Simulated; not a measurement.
# Two states of Co2Te2Mo2O

```
Mo Te Co O
1.0
     5.53940   -0.08732   -0.02849
    -0.08414    5.22347   -0.01637
    -0.04805   -0.02865    9.18671
Mo Te Co O
2 2 2 1
Direct
  0.99954 0.98499 0.54992
  0.51490 0.51847 0.45042
  0.96533 0.98444 0.00750
  0.52578 0.53967 0.97752
  0.04909 0.50395 0.26124
  0.49695 0.02622 0.73996
  0.00694 0.57015 0.79226
```

Method: PBE; PAW, plane waves to 420 eV, 3×4×2 (shifted by 0.5, 0, 0.5 steps) mesh, fermi-dirac occupations (width 0.1 eV), atoms fixed.

State A: Mo1 up, Mo2 up, Co5 down, Co6 down, O7 down (collinear spin). State B: Mo1 up, Mo2 down, Co5 up, Co6 down, O7 down (collinear spin).

Which state is lower, and how do they differ?

State B is lower by 28.5 meV an atom at zero smearing.

```
state  free energy (meV/atom)  largest moment in a small sphere (μB)  net moment (μB/cell)  gap on mesh (eV)  pressure (GPa)  largest force (eV/Å)
    A                    28.9                                   3.68                  2.83             metal            -9.8                  0.91
    B                     0.0                                   3.64                  1.43             metal           -10.2                  0.91
```

Origin: a cell with a point defect, so it need not be a known compound. Caveats: semilocal functionals often miss the gap of such magnets; the k mesh is coarse if the cell is a metal; atoms or cell far from equilibrium.

Cost: of two timed runs behind this (inputs of 7 atoms), the shorter needed 1.8 min of wall time and the longer 2.4 min, on one thread (processor not recorded). The program was a development build.
